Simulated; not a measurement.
The system is TiSe.

```xyz
4
Lattice="4.2394 0.0000 0.0000 -2.1197 3.6714 0.0000 0.0000 0.0000 5.9087" Properties=species:S:1:pos:R:3 pbc="T T T"
Ti    0.0000    0.0000    0.0000
Ti    0.0000    0.0000    2.9543
Se    0.0000    2.4476    1.4772
Se    2.1197    1.2238    4.4315
```

The cell comes from a database or a generator and needn't be the stable form of this composition.

```yaml
Program: an electronic-structure code
Task: single point
Functional: PBE
Potentials_or_basis: built-in PAW
Cutoff: "420 eV (not typed: the program's choice for these potentials)"
k_mesh: 7 × 7 × 5
Occupations: fermi-dirac, width 0.05 eV
Spin: no spin polarisation
```

On this cell: pressure -13.2 GPa; largest force under 0.003 eV/Å; band gap on the k mesh none (metal or under the smearing width).

The same run follows on a disturbed copy (atoms moved at random, drawn with an rms of 0.05 Å):

```xyz
4
Lattice="4.2394 0.0000 0.0000 -2.1197 3.6714 0.0000 0.0000 0.0000 5.9087" Properties=species:S:1:pos:R:3 pbc="T T T"
Ti    0.0241    0.0373    0.0194
Ti   -0.0574   -0.0140    2.9269
Se    0.0077    2.4315    1.4782
Se    2.1018    1.1814    4.4131
```

Question: What does the disturbed cell give?

Answer: The energy (extrapolated to zero smearing) moves by +2.6 meV/atom; pressure -13.1 GPa; largest force 0.210 eV/Å; band gap on the k mesh none (metal or under the smearing width).

Forces in eV/Å, atoms in the order of the input:
```
Ti  -0.111 -0.153  0.091
Ti   0.158  0.006 -0.071
Se  -0.076  0.031 -0.056
Se   0.029  0.116  0.036
```

Stress tensor (GPa, compression positive):
```
-13.78   0.08   0.02
  0.08 -13.83   0.08
  0.02   0.08 -11.68
```

Cost: of two timed runs behind this (PBE single point; inputs of 4 atoms), the shorter needed 3.2 s of wall time and the longer 24 s, on 2 threads of Arm Neoverse V2. Launch command: `dft run input.yaml --threads 2 --pin off --max-ram 5120MiB --backend cpu --events-out ev --progress --plain --runs-dir out`. The hosts were shared, and the program was a development build.
